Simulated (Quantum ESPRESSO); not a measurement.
A run of Quantum ESPRESSO 7.5:

The input pw.in:

```
&CONTROL
  calculation = 'scf'
  prefix = 'pwscf'
  outdir = './tmp'
  pseudo_dir = './pseudo'
  tprnfor = .true.
  tstress = .true.
  disk_io = 'nowf'
/
&SYSTEM
  ibrav = 0
  nat = 2
  ntyp = 2
  ecutwfc = 70
  nbnd = 19
  occupations = 'smearing'
  smearing = 'fd'
  degauss = 0.00367493
  nspin = 2
  starting_magnetization(1) = 0.1875
  starting_magnetization(2) = 0
/
&ELECTRONS
  conv_thr = 4d-10
  electron_maxstep = 120
  mixing_beta = 0.3
/
ATOMIC_SPECIES
Fe    55.8450 Fe_ONCV_PBE-1.2.upf
B     10.8100 B_ONCV_PBE-1.2.upf
CELL_PARAMETERS angstrom
   2.4844700000    0.0000000000    0.0000000000
   0.0000000000    2.4844700000    0.0000000000
   0.0000000000    0.0000000000    2.4844700000
ATOMIC_POSITIONS crystal
Fe     0.0000000000    0.0000000000    0.0000000000
B      0.5000000000    0.5000000000    0.5000000000
K_POINTS automatic
5 5 5 0 0 0
```

Potentials or basis: SG15 PBE 1.2.

Command:

```bash
$ OMP_NUM_THREADS=1 mpirun -n 2 pw.x -nk 2 -in pw.in > pw.out
```

Hardware: 2 MPI ranks on Arm Neoverse V1, on a shared host.

**Question.** Estimate the wall time of this run.

**Answer.** Run time: 3.6 s on 2 MPI ranks on Arm Neoverse V1, on a shared host, peak memory 0.1 GiB a rank. Counts: scf iterations 13, k pools 2, bands 19, k points 10, g dense 8217.
